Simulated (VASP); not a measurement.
Here is a VASP 6.6.1 calculation.

File INCAR:

```
PREC = Accurate
ENCUT = 520
EDIFF = 1E-6
ISMEAR = 0
SIGMA = 0.03
LREAL = F
LASPH = T
NELM = 80
ALGO = Fast
ISIF = 2
LWAVE = F
LCHARG = T
LDIPOL = T
IDIPOL = 3
DIPOL = 0.5 0.5 0.500
GGA = PE
LVHAR = T
LVACPOTAV = T
KPAR = 2
```

File KPOINTS:

```
Automatic mesh
0
Gamma
  7 7 1
```

The input POSCAR:

```
MgSe                                    
1.0
    3.8921703300      0.0000000000      0.0000000000
    0.0000000000      3.8921703300      0.0000000000
    0.0000000000      0.0000000000     16.7521800000
  Mg              Se            
     2     2
Direct
     0.0000000000000000    0.0000000000000000    0.4338159199296805
     0.5000000000000000    0.5000000000000000    0.5661840800703195
     0.5000000000000000    0.5000000000000000    0.4083932591439582
     0.0000000000000000    0.0000000000000000    0.5916067408560417
```

Potentials or basis: VASP PAW PBE potentials, release 64 (Mg, Se).

Launch:

```bash
$ cat potpaw_PBE.64/Mg/POTCAR potpaw_PBE.64/Se/POTCAR > POTCAR
$ mpirun -np 2 vasp_std > vasp.out
```

(1) What does it give for the ionisation potential of the upper face?

(2) Estimate the largest force.

(3) Predict the band gap on the k mesh.

Results:

(1) 5.60 eV.

(2) 0.005 eV/Å.

(3) 2.35 eV, indirect (least direct gap 2.47 eV).

Run time: the VASP run behind this took 40 s on 2 MPI ranks of Intel Xeon Platinum 8488C (Sapphire Rapids). The host was shared with other jobs.
